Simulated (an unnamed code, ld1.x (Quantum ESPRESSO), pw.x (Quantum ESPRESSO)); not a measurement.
Equation-of-state test of one TM potential (molybdenum (Mo))

molybdenum, norm-conserving Troullier–Martins (Kleinman–Bylander form), made with ld1.x (Quantum ESPRESSO) 7.5 (PBEsol, scalar-relativistic). Core [Kr], reference 4d5 5s0 5p0 (charge +1). Waves: 5p (bound, empty): rc 3.65 bohr; 4d (bound): rc 2.15 bohr; 5s (bound, empty): rc 2.40 bohr. Local part: the s channel. Core correction: none.

Atomic tests: cutoffs needed: 35 Ry and 40 Ry (the cutoffs (Ry, on a coarse ladder) from which the occupation-weighted sum of valence levels, in a spherical-Bessel basis at the reference potential, stays within 10 and 1 mRy of its value at 400 Ry); ghost test: no extra level below or beside the all-electron valence levels (p, d, s, f tested) (spherical-Bessel basis up to 400 Ry, 20 bohr box); largest excitation error: -700 meV (all-electron minus pseudo) for 4d2 5s0 5p0, out of 7 test configurations.

Crystal test: fcc Mo in pw.x 7.5, no spin, 14³ k-points, Fermi–Dirac smearing 0.01 Ry, cutoffs 50/200 Ry. The reference is all-electron LAPW (unnamed code) with the same functional, mesh and smearing; V0 and B0 come from Birch–Murnaghan fits to the pressures at five volumes. Errors are pseudo minus all-electron; Δ is the rms difference of the E(V) curves that follow from these fits, minima aligned, over ±6 % about the mean V0. Mesh and smearing are coarse, so the numbers serve the comparison and aren't converged zero-temperature values; the lattice is a test structure that the element need not adopt.

```tsv
V (Å³/atom)	P all-electron (GPa)	P pseudo (GPa)
14.770	14.63	25.38
15.158	6.95	16.61
15.547	0.18	8.88
15.936	-5.80	2.04
16.324	-11.08	-4.00
```

All-electron: a0 = 3.963 Å (V0 = 15.56 Å³/atom), B0 = 253.7 GPa.

Pseudopotential: mean pressure error (GPa): +8.81; a0 (Å): 4.005; a0 error (%): +1.07; B0 error (%): +0.5; Δ (meV/atom): 28.2. The largest radius (3.65 bohr) exceeds half the bond length (2.65 bohr), so the spheres overlap, which is one possible source of error among others. This is a poor potential for the solid.

Question: At the middle volume, how do free energy and pressure move when the wave cutoff is lowered (ecutrho kept at four times it)?

Answer:

```
cutoff (Ry)  shift of F (meV/atom)  shift of P (GPa)
         22                +3731.7           -124.19
         30                 +357.2            -22.23
         40                   +8.2             -1.12
```

The run at the middle volume (104 k-points, 8 iterations) took about 5.6 s on one core of a shared host (Neoverse-V2, 96 threads, 742 GiB, load 46).
